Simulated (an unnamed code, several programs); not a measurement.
An ordered 4-atom cell of Cd2TeO on the wurtzite lattice (P3m1), relaxed with r2SCAN in the unnamed code (plane waves, PAW): it is trigonal, P3m1 (No. 156); conventional cell a = 4.036 Å, c = 6.931 Å, 24.45 Å³ an atom. Around O lie 4 Cd at 2.15–2.37 Å; around Te lie 4 Cd at 2.75–2.86 Å; around Cd lie 1 O at 2.15 Å and 3 Te at 2.75 Å; around Cd lie 3 O at 2.37 Å and 1 Te at 2.86 Å. The cell was then scaled with its shape and fractional coordinates held, which makes it stiffer than a relaxed compression. All values are calculated for a non-magnetic cell, which may be hypothetical.

```tsv
V (Å³/atom)	E (meV/atom)
22.980	19.29
24.447	0.00
25.180	4.08
25.914	15.46
```

**Question.** Pass a cubic E = c₀ + c₁u + c₂u² + c₃u³, with u = V − 24.630 Å³, through these points.

**Answer.** c₀ = 0.26, c₁ = +2.861, c₂ = 7.749, c₃ = -0.5906 (meV and Å³).

**Question.** Where is the minimum, and what bulk modulus follows?

**Answer.** dE/du = 0 at u = -0.181, so V₀ = 24.45 Å³. B = V₀ d²E/dV² = 24.45 × (2c₂ + 6c₃u) = 24.45 × 16.140 = 395 meV/Å³, and 1 meV/Å³ is 0.16022 GPa: 63 GPa. A third-order Birch-Murnaghan fit to all five points gives 24.45 Å³ and 63 GPa.

**Question.** Predict the energy and the pressure at the withheld volume, 23.714 Å³.

**Answer.** With u = -0.916: E ≈ 4.60 meV and P = −dE/dV ≈ +2.05 GPa. The run gives 4.53 meV and, from its stress, +2.04 GPa.

Timing: 5 of the runs behind this (r2SCAN single point; inputs of 4 atoms) took 8.1 to 9.5 s of wall time each (median 9.3 s), on 2 threads of Arm Neoverse V2. Launch command: `dft run input.yaml --threads 2 --pin off --max-ram 2764MiB --backend cpu --events-out ev --progress --plain --runs-dir out`. The hosts were shared with other jobs. The unnamed code was a development build.
